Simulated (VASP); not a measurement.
# ZrH (Cccm) in VASP: a series of runs, part 2 of 2

VASP 6.6.1. The steps go on from the part before.

## (3) Density of states, PBE

This run uses another cell than the first one, of 13.22 Å³/atom, 1.008 times its volume.

POSCAR

```
ZrH                                     
1.0
    3.2573292665      0.0000000000      0.0000000000
    0.0000000000      3.2573292665      0.0000000000
    0.0000000000      0.0000000000      4.9856403825
  Zr              H             
     2     2
Direct
     0.5000000000000000    0.0000000000000000    0.7283484602096735
     0.0000000000000000    0.5000000000000000    0.2716515397903265
     0.5000000000000000    0.5000000000000000    0.0000000000000000
     0.0000000000000000    0.0000000000000000    0.0000000000000000
```

INCAR.step1

```
SYSTEM = ZrH
PREC     = Accurate       ! precision mode
ENCUT    = 520            ! plane-wave cutoff, eV
EDIFF    = 1E-6           ! SCF threshold, eV
ISMEAR   = 0              ! smearing method
SIGMA    = 0.1            ! smearing width, eV
LREAL    = .FALSE.        ! projectors in reciprocal space
LASPH    = .TRUE.         ! aspherical terms in the spheres
NELM     = 80             ! most SCF steps
ALGO     = Normal         ! electronic algorithm
ISIF     = 2              ! what is computed and relaxed
LWAVE    = .FALSE.        ! write WAVECAR
LCHARG   = .TRUE.         ! write CHGCAR
LMAXMIX  = 4              ! l up to which the mixer works
GGA      = PE             ! functional
```

KPOINTS.step1

```
Automatic mesh
0
G
  11 11 7
  0 0 0
```

INCAR.step2

```
SYSTEM = ZrH
PREC     = Accurate       ! precision mode
ENCUT    = 520            ! plane-wave cutoff, eV
EDIFF    = 1E-6           ! SCF threshold, eV
ISMEAR   = -5             ! smearing method
SIGMA    = 0.1            ! smearing width, eV
LREAL    = .FALSE.        ! projectors in reciprocal space
LASPH    = .TRUE.         ! aspherical terms in the spheres
NELM     = 80             ! most SCF steps
ALGO     = Normal         ! electronic algorithm
ISIF     = 2              ! what is computed and relaxed
LWAVE    = .FALSE.        ! write WAVECAR
LCHARG   = .FALSE.        ! write CHGCAR
LMAXMIX  = 4              ! l up to which the mixer works
GGA      = PE             ! functional
LORBIT   = 10             ! projections on sites
NEDOS    = 2001           ! points of the DOS
ICHARG   = 11             ! starting density
```

KPOINTS.step2

```
Automatic mesh
0
G
  17 17 11
  0 0 0
```

Potentials or basis: VASP PAW PBE potentials, release 64 (Zr_sv, H).

Launch:

```sh
> cat potpaw_PBE.64/Zr_sv/POTCAR potpaw_PBE.64/H/POTCAR > POTCAR
> cp INCAR.step1 INCAR
> cp KPOINTS.step1 KPOINTS
> mpirun -np 1 vasp_std > vasp.out
> cp INCAR.step2 INCAR
> cp KPOINTS.step2 KPOINTS
> mpirun -np 1 vasp_std > vasp.out
```

Wall time 87 s (1 thread of Intel Xeon 6975P-C (Granite Rapids), shared host); peak memory 0.31 GiB.

Results (log left out):

- Valence electrons inside the program's atomic spheres: Zr 9.73; H 0.58

Levels at points of the mesh, in eV from the Fermi level:
| k point | band 10 | band 11 | band 12 | band 13 | band 14 | band 15 | band 16 | band 17 |
| --- | --- | --- | --- | --- | --- | --- | --- | --- |
| (0.00, 0.00, 0.00) | -4.11 | -2.63 | -0.70 | 0.38 | 0.96 | 0.96 | 2.84 | 3.36 |

States per cell in windows of 0.5 eV (zero at the Fermi level; states under -8 eV left out):
```csv
from (eV),total,Zr1_d,Zr2_d,H3_s,H4_s,Zr1_s,Zr2_s
-8.0,0.12,0.00,0.00,0.01,0.01,0.01,0.01
-7.5,0.30,0.00,0.00,0.04,0.04,0.02,0.02
-7.0,0.38,0.01,0.01,0.05,0.05,0.02,0.02
-6.5,0.47,0.02,0.02,0.06,0.06,0.02,0.02
-6.0,0.57,0.04,0.04,0.08,0.08,0.01,0.01
-5.5,0.89,0.09,0.09,0.12,0.12,0.01,0.01
-5.0,0.58,0.06,0.06,0.08,0.08,0.00,0.00
-4.5,0.58,0.08,0.08,0.08,0.08,0.00,0.00
-4.0,0.12,0.02,0.02,0.02,0.02,0.00,0.00
-3.5,0.04,0.00,0.00,0.00,0.00,0.00,0.00
-3.0,0.14,0.01,0.01,0.00,0.00,0.01,0.01
-2.5,0.41,0.06,0.06,0.00,0.00,0.02,0.02
-2.0,0.85,0.14,0.14,0.00,0.00,0.03,0.03
-1.5,1.28,0.22,0.22,0.01,0.01,0.03,0.03
-1.0,1.17,0.25,0.25,0.01,0.01,0.02,0.02
-0.5,2.14,0.53,0.53,0.01,0.01,0.01,0.01
0.0,1.00,0.26,0.26,0.01,0.01,0.00,0.00
0.5,0.93,0.30,0.30,0.00,0.00,0.00,0.00
1.0,1.21,0.42,0.42,0.00,0.00,0.00,0.00
1.5,1.23,0.43,0.43,0.00,0.00,0.00,0.00
2.0,1.35,0.47,0.47,0.00,0.00,0.00,0.00
2.5,0.99,0.35,0.35,0.00,0.00,0.00,0.00
3.0,0.61,0.23,0.23,0.00,0.00,0.00,0.00
3.5,0.38,0.14,0.14,0.00,0.00,0.00,0.00
4.0,0.30,0.12,0.12,0.00,0.00,0.00,0.00
4.5,0.03,0.01,0.01,0.00,0.00,0.00,0.00
5.0,0.00,0.00,0.00,0.00,0.00,0.00,0.00
5.5,0.00,0.00,0.00,0.00,0.00,0.00,0.00
6.0,0.00,0.00,0.00,0.00,0.00,0.00,0.00
6.5,0.00,0.00,0.00,0.00,0.00,0.00,0.00
```

Caveat: tetrahedron occupations give inexact forces and stress in metals.

## (4) Density of states, PBE

This run uses another cell than the first one, of 13.02 Å³/atom, 0.992 times its volume.

POSCAR

```
ZrH                                     
1.0
    3.2556865807      0.0000000000      0.0000000000
   -1.6278432854      2.8195072834      0.0000000000
    0.0000000000      0.0000000000      5.6737206656
  Zr              H             
     2     2
Direct
     0.6666666699999979    0.3333333300000021    0.7667987090784427
     0.3333333300000021    0.6666666699999979    0.2332012909215573
     0.6666666699999979    0.3333333300000021    0.3944213130026685
     0.3333333300000021    0.6666666699999979    0.6055786869973315
```

INCAR.step1 is that of step 3.

KPOINTS.step1

```
Automatic mesh
0
G
  12 12 6
  0 0 0
```

INCAR.step2 is that of step 3.

KPOINTS.step2

```
Automatic mesh
0
G
  18 18 9
  0 0 0
```

Launch:

```sh
> cat potpaw_PBE.64/Zr_sv/POTCAR potpaw_PBE.64/H/POTCAR > POTCAR
> cp INCAR.step1 INCAR
> cp KPOINTS.step1 KPOINTS
> mpirun -np 1 vasp_std > vasp.out
> cp INCAR.step2 INCAR
> cp KPOINTS.step2 KPOINTS
> mpirun -np 1 vasp_std > vasp.out
```

Run time: 99 s. Hardware: 1 thread of Intel Xeon 6975P-C (Granite Rapids), shared host; peak memory 0.33 GiB.

Results (log left out):

| Quantity | Value |
| --- | --- |
| Valence electrons inside the program's atomic spheres | Zr 9.77; H 0.58 |

Levels at points of the mesh, in eV from the Fermi level:
```csv
k point,band 11,band 12,band 13,band 14,band 15,band 16
"(0.00, 0.00, 0.00)",-1.60,0.40,0.77,0.77,1.20,1.20
"(0.50, 0.00, 0.00)",-2.21,-1.00,-0.92,0.79,0.89,4.32
```

States per cell in windows of 1 eV (zero at the Fermi level; states under -8 eV left out):
```csv
from (eV),total,Zr1_d,Zr2_d,H3_s,H4_s,Zr1_p,Zr2_p
-8.0,0.47,0.01,0.01,0.06,0.06,0.01,0.01
-7.0,1.11,0.06,0.06,0.15,0.15,0.02,0.02
-6.0,1.28,0.13,0.13,0.17,0.17,0.02,0.02
-5.0,1.10,0.12,0.12,0.15,0.15,0.02,0.02
-4.0,0.00,0.00,0.00,0.00,0.00,0.00,0.00
-3.0,1.05,0.16,0.16,0.01,0.01,0.01,0.01
-2.0,2.51,0.50,0.50,0.01,0.01,0.05,0.05
-1.0,2.47,0.62,0.62,0.02,0.02,0.04,0.04
0.0,2.41,0.70,0.70,0.00,0.00,0.03,0.03
1.0,2.44,0.83,0.83,0.00,0.00,0.01,0.01
2.0,1.60,0.58,0.58,0.00,0.00,0.01,0.01
3.0,1.46,0.54,0.54,0.00,0.00,0.01,0.01
4.0,0.09,0.04,0.04,0.00,0.00,0.00,0.00
5.0,0.00,0.00,0.00,0.00,0.00,0.00,0.00
6.0,0.00,0.00,0.00,0.00,0.00,0.00,0.00
```

Caveat: tetrahedron occupations give inexact forces and stress in metals.
